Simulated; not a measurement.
How far is PAW off for SnCl2?

```yaml
crystal:
  lattice:
    - [4.30007, 0.00000, 0.00000]
    - [-2.15003, 3.72397, 0.00000]
    - [0.00000, 0.00000, 6.66769]
  atoms:
    - { symbol: Sn, position: [0.00000, 0.00000, 0.00000] }
    - { symbol: Cl, position: [0.33333, 0.66667, 0.22282] }
    - { symbol: Cl, position: [0.66667, 0.33333, 0.77718] }
```

Atoms are numbered in the order listed.

The structure comes from a relaxation in the same program, started in the CdI2 type, and has space group P-3m1. Whether it is a known phase or the ground state wasn't checked.

Spin–orbit coupling is left out, though it moves levels of the heavy atoms by tenths of an eV or more.

Methods: DFT, PBE, PAW with the program's default frozen-core files, scalar-relativistic; DFT, PBE, all-electron LAPW, scalar-relativistic.

For PAW: a Γ-centred 12×12×7 k mesh, Fermi–Dirac smearing of 0.05 eV, cutoff 420 eV, no spin polarisation. LAPW targets a basis error of 1 meV/atom. The runs share mesh, smearing and spin set-up. Plane-wave (PAW) pressures include the program's estimate of the Pulay term.

Stress and pressure are positive in compression.

Levels count from the top of the valence band.

PAW results:

```
                      quantity     PAW
                pressure (GPa)   -0.01
                 band gap (eV)   2.271
highest filled level at L (eV)  -0.419
  lowest empty level at L (eV)   3.299
highest filled level at K (eV)  -0.095
  lowest empty level at K (eV)   4.515
highest filled level at H (eV)   0.000
  lowest empty level at H (eV)   4.301
```

(1) What does all-electron LAPW give for the same quantities?

Results:

(1) 
```json
{"quantity": "pressure (GPa)", "LAPW": "-0.01"}
{"quantity": "band gap (eV)", "LAPW": "2.271"}
{"quantity": "highest filled level at L (eV)", "LAPW": "-0.419"}
{"quantity": "lowest empty level at L (eV)", "LAPW": "3.300"}
{"quantity": "highest filled level at K (eV)", "LAPW": "-0.096"}
{"quantity": "lowest empty level at K (eV)", "LAPW": "4.515"}
{"quantity": "highest filled level at H (eV)", "LAPW": "0.000"}
{"quantity": "lowest empty level at H (eV)", "LAPW": "4.301"}
```

Cost: of two timed runs behind this (inputs of 3 atoms), the shorter needed 30 s of wall time and the longer 60 s, on one thread (processor not recorded). The program was a development build.
